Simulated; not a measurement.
Theory: DFT PBE, scalar-relativistic, plane waves, PAW. All cells share a 420 eV cutoff and Γ-centred k meshes spaced about 0.3 Å⁻¹ or finer (0.25 for metals, 2π included). No spin polarisation in the final relaxations.

All energies are static (0 K, no zero-point motion). All come from trial cells, and lower structures may exist.

Question: These unrelaxed guesses for Tl2Se are each relaxed within their symmetry. Order them by the energy at which they end, lowest first.
A.

```xyz
6
Lattice="4.3093 0.0000 0.0000 0.0000 4.3093 0.0000 0.0000 0.0000 8.8683" Properties=species:S:1:pos:R:3 pbc="T T T"
Tl    0.0000    2.1547    3.2426
Tl    2.1547    0.0000    5.6257
Tl    0.0000    0.0000    0.0000
Tl    2.1547    2.1547    0.0000
Se    0.0000    2.1547    6.4270
Se    2.1547    0.0000    2.4414
```

B.

```xyz
6
Lattice="3.5791 0.0000 0.0000 -1.7895 3.0996 0.0000 0.0000 0.0000 14.9542" Properties=species:S:1:pos:R:3 pbc="T T T"
Tl    0.0000    2.0664    5.5173
Tl    1.7895    1.0332    9.4368
Tl    1.7895    1.0332   12.9944
Tl    0.0000    2.0664    1.9597
Se    0.0000    0.0000    3.7385
Se    0.0000    0.0000   11.2156
```

C.

```xyz
3
Lattice="-1.7093 2.4440 5.1208 1.7093 -2.4440 5.1208 1.7093 2.4440 -5.1208" Properties=species:S:1:pos:R:3 pbc="T T T"
Tl    0.0000    0.0000    6.7924
Tl    0.0000    0.0000    3.4491
Se    0.0000    0.0000    0.0000
```

Answer: B (ends in P6_3/mmc, 0 meV/atom), C (ends in I4/mmm, 62 meV/atom), A (ends in P4/nmm, 72 meV/atom).

The k mesh leaves some 4 meV/atom of noise in the energy of each metallic cell. No dispersion correction is applied, so the spacing and binding between layers, chains or molecules are poorly described (P6_3/mmc, I4/mmm, P4/nmm), and this can change margins and order among such cells. Spin–orbit coupling, which can matter for Tl, is left out. With atoms moved at random, P6_3/mmc came back. Without a clear test, and held by symmetry: I4/mmm and P4/nmm. Some structure types and database cells were kept out of the candidates from the start, so a known form may be missing.

Run times: 6 of the runs behind this (PBE cell relaxation; inputs of 3 to 6 atoms) took 18 s to 3.6 min of wall time each (median 63 s), on one thread of Arm Neoverse V1. Launch command: `dft run input.yaml --threads 1 --pin off --max-ram 2560MiB --backend cpu --events-out ev --progress --plain --runs-dir out`. The hosts were shared with other jobs. The program was a development build.
